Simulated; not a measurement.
Structure: Al2GaSb3, ordered on the zincblende lattice (Imm2) with 6 atoms a cell, at its r2SCAN minimum. It is orthorhombic, Imm2 (No. 44); conventional cell a = 4.363 Å, b = 13.075 Å, c = 6.158 Å, 29.27 Å³ an atom. Al is surrounded by 4 Sb at 2.67 Å; Sb is surrounded by 1 Ga at 2.66 Å and 3 Al at 2.67 Å; Ga is surrounded by 4 Sb at 2.66 Å; Sb is surrounded by 2 Ga at 2.66 Å and 2 Al at 2.67 Å.

The questions ask for values computed with an electronic-structure code on this geometry. The cell comes from a prototype generator: it can be a known phase or a hypothetical one. No magnetic order is allowed.

Given (8×8×8 mesh): r2SCAN gives an indirect gap of 1.07 eV, from Γ to G₀–X (0.12 of the way from G₀); the least direct gap is 1.37 eV at Γ.

Question: How does the gap change from r2SCAN to PBE (8×8×8)?

Answer: PBE gives an indirect gap of 0.79 eV, from Γ to G₀–X (0.10 of the way from G₀); the least direct gap is 0.90 eV at Γ. The gap differs by -0.28 eV from r2SCAN's.

Question: Estimate the gap with PBE+SOC on 8×8×8.

Answer: PBE+SOC gives an indirect gap of 0.58 eV, from Γ to G₀–X (0.12 of the way from G₀); the least direct gap is 0.69 eV at Γ. Spin-orbit coupling itself accounts for -0.208 eV. The gap differs by -0.49 eV from r2SCAN's.

Question: How does the gap change from r2SCAN to HSE06 (4×4×4)?

Answer: With HSE06 the valence top lies at Γ and the conduction bottom at G₀–X (0.12 of the way from G₀), 1.40 eV higher; the smallest vertical gap, at Γ, is 1.66 eV. The gap differs by +0.33 eV from r2SCAN's.

Question: What does PBE0 give for the gap (4×4×4 mesh)?

Answer: PBE0 gives an indirect gap of 1.98 eV, from Γ to G₀–X (0.12 of the way from G₀); the least direct gap is 2.24 eV at Γ. The gap differs by +0.91 eV from r2SCAN's.

Question: Roughly how does the cost of the PBE0 run (4×4×4) compare with r2SCAN's (8×8×8)?

Answer: About 6 times as much (15 core-minutes against 2.6 core-minutes, on 4 threads of Arm Neoverse V1 (shared host)).

Only the levels marked +SOC include spin-orbit coupling.

Where an edge lies off the special points, it is a point of the mesh or the k point where a search put PBE's edge or least direct gap, reused for the other functionals, whose own edges may lie a little apart; PBE's own value is read along its path and can be a few hundredths of an eV high.
